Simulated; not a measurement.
## Notes on SrNi2BiP

```
Bi P Ni Sr
1.0
    -0.00336    4.32233   -0.00733
     4.32645   -0.00336   -0.02541
     2.19067    2.16789   -4.97993
Bi P Ni Sr
1 1 2 1
Direct
  0.39137 0.37042 0.22593
  0.59152 0.61747 0.78077
  0.75402 0.26314 0.49031
  0.26281 0.72220 0.49545
  0.98863 0.99047 0.01884
```

Single point with BLYP, no spin polarisation. Cutoff 420 eV, PAW datasets, 5×5×4 (shifted by 0.5, 0.5, 0.5 steps) k mesh, fermi-dirac filling (width 0.0572 eV).

- Formation energy: 0.09 eV an atom against the elements' usual phases (free molecules for gases, crystals otherwise, with no correction for O₂ or N₂), so at this geometry it isn't bound against them. Relaxing would lower it.
- Electronic structure: It is a metal, with about 3.6 states/eV a cell as the mean within 0.25 eV of the Fermi level, mostly Ni d (61 %) and Bi p (13 %).
- Forces: The largest is on P2: 8.33 eV/Å, components (0.16, -0.08, 8.33). It makes 178° with the line to a nearest neighbour, Bi1 at 2.21 Å, pointing away from it.
- Charges: Bader charges in e: Sr +1.26, Ni -0.17, Bi -0.10, P -0.82. In the mean Sr gives up most and P takes most.
- Stress: The pressure is 16.0 GPa (compression positive), so with the atoms held at these fractions the cell would first expand; the forces are large, so a full relaxation may end otherwise. The principal stresses 8.4, 8.6, 31.0 GPa differ, so its shape would change too.

Origin: a cell with a point defect, so it need not be a known compound. Caveats: no spin polarisation, so a magnetic state may lie lower; the k mesh is coarse if the cell is a metal; atoms or cell far from equilibrium; forces of this functional can be a tenth off on these datasets.

The run behind this (5 atoms in its input) took 63 s (wall time) on 2 threads (processor not recorded). The program was a development build.
